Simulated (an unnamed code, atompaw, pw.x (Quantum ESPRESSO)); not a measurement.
**What a changed setting does to a pw.x run (bcc H)**

Potential: PAW, atompaw 4.2.0.5, PBEsol; core none, reference 1s1; waves: 1s (bound): rc 0.95 bohr; 1s channel at 0.55 Ry: rc 0.95 bohr; 2p channel at 0.3 Ry: rc 0.95 bohr; local part: bessel scheme, radius 0.70 bohr; core correction: none; augmentation: sinc compensation charge, radius 0.85 bohr; PAW radius 0.95 bohr; waves and projectors: custom polynom2 7 10 vanderbiltortho.

The reference run (k-mesh 18³, cutoffs 40/400 Ry, Fermi–Dirac 0.01 Ry, mixing_beta 0.4, conv_thr 1e-9, no spin) gives -2.17 GPa at 2.977 Å³/atom, where all-electron LAPW gives -2.42 GPa. This run, with its own iteration cap, changes degauss to 1e-05, a wrong or extreme entry chosen on purpose.

```
&control
  calculation='scf', prefix='x', pseudo_dir='./', outdir='./tmp', tstress=.true., disk_io='none'
/
&system
  ibrav=0, nat=1, ntyp=1, ecutwfc=40, ecutrho=400, nbnd=7,
  occupations='smearing', smearing='fd', degauss=1e-05
/
&electrons
  conv_thr=1e-09, mixing_beta=0.4, electron_maxstep=70
/
ATOMIC_SPECIES
H 1.0 H.UPF
CELL_PARAMETERS angstrom
  -0.90623246 0.90623246 0.90623246
  0.90623246 -0.90623246 0.90623246
  0.90623246 0.90623246 -0.90623246
ATOMIC_POSITIONS crystal
H 0.0000 0.0000 0.0000
K_POINTS automatic
18 18 18 0 0 0
```

```bash
pw.x < H.scf.in > H.scf.out
```

Q: How does the run end?

A: It converges in 3 iterations; the free energy moves by +3.3 meV/atom and the pressure by -0.15 GPa. With next to no smearing the run approaches the zero-width result on this mesh, which converges more slowly with k-points.

```
Message from routine setup:
     using ibrav=0 with symmetry is DISCOURAGED, use correct ibrav instead
     lattice parameter (alat)  =       2.9662  a.u.
     unit-cell volume          =      20.0898 (a.u.)^3
     number of electrons       =         1.00
     number of Kohn-Sham states=            7
     kinetic-energy cutoff     =      40.0000  Ry
     charge density cutoff     =     400.0000  Ry
     scf convergence threshold =      1.0E-09
     Exchange-correlation= SLA PW PSX PSC
     number of k points=   195  Fermi-Dirac smearing, width (Ry)=  0.0000
     iteration #  1     ecut=    40.00 Ry     beta= 0.40
     total energy              =      -1.07013456 Ry
     estimated scf accuracy    <       0.00000138 Ry
     iteration #  2     ecut=    40.00 Ry     beta= 0.40
     total energy              =      -1.07014498 Ry
     estimated scf accuracy    <       0.00000050 Ry
     iteration #  3     ecut=    40.00 Ry     beta= 0.40
     the Fermi energy is     3.9386 ev
!    total energy              =      -1.07014538 Ry
     estimated scf accuracy    <          4.1E-10 Ry
     smearing contrib. (-TS)   =      -0.00000011 Ry
     The total energy is F=E-TS. E is the sum of the following terms:
     one-electron contribution =       0.63616111 Ry
     hartree contribution      =       0.01723434 Ry
     xc contribution           =      -0.66098134 Ry
     ewald contribution        =      -1.06253058 Ry
     one-center paw contrib.   =      -0.00002881 Ry
     convergence has been achieved in   3 iterations
          total   stress  (Ry/bohr**3)                   (kbar)     P=      -23.12
     Message from routine punch:
     Nothing written, as per user request (disk_io='none')
```

The run took about 1.8 s on one core of a shared host (Intel(R) Xeon(R) Platinum 8259CL CPU @ 2.50GHz, 96 threads, 755 GiB, load 29).

The version of Quantum ESPRESSO was 7.5.
